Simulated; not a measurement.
Computed with DFT PBE, scalar-relativistic, plane waves, PAW, and for the lanthanide a 4f-in-core norm-conserving potential. All cells share a 690 eV cutoff and Γ-centred k meshes spaced at most about 0.3 Å⁻¹ (about 0.25 or finer for metals, 2π included). No spin polarisation.

Temperature and zero-point effects are left out.

Problem. Order these relaxed structures of Sr4TmSi by energy, lowest first, with the energy over the lowest of them.
A.

```
Sr Tm Si
1.0
     5.35113    0.00000    0.00000
     0.00000    5.35113    0.00000
     0.00000    0.00000    9.44858
Sr Tm Si
4 1 1
Direct
  0.50000 0.00000 0.79967
  0.00000 0.50000 0.20033
  0.50000 0.00000 0.20033
  0.00000 0.50000 0.79967
  0.50000 0.50000 0.50000
  0.00000 0.00000 0.00000
```

B.

```
Sr Tm Si
1.0
     5.91463   -6.29122    0.00000
     5.91463    6.29122    0.00000
     0.00000    0.00000    3.91155
Sr Tm Si
4 1 1
Cartesian
  8.3083 0.0000 0.0000
  5.9146 -3.1313 1.9558
  5.9146 3.1313 1.9558
  3.5210 0.0000 0.0000
  0.0000 0.0000 0.0000
  5.9146 0.0000 1.9558
```

Solution. A (0 meV/atom), B (11 meV/atom). Forms: A P4/mmm; B Cmmm. Counting Sr or Tm atoms around Si (for each partner element, those within 1.25 times its shortest distance or 1.15 times the sum of covalent radii, where it is the nearest in units of that sum or under 1.3): A has Si 8; B has Si 6. Both come from invented guesses. The lowest form computed isn't among them: it has space group R-3m (No. 166), 41.9 Å³/atom and lies 77 meV/atom below the best shown. Even the lowest of the cells shown lies +0.25 eV/atom against the elements.

For metals, differences of a few meV/atom aren't resolved. Cells relaxed within their symmetry can be saddle points. Some types were kept out of the candidates beforehand, so the set may lack a known form.

The lanthanide is trivalent by construction, without f bands, f moments or other valences. The reference runs of the other elements, and any phases without the lanthanide, used 420 eV, which shifts energies against them by under 10 meV/atom. The lanthanide's reference is the lowest of its hcp, dhcp and fcc cells.
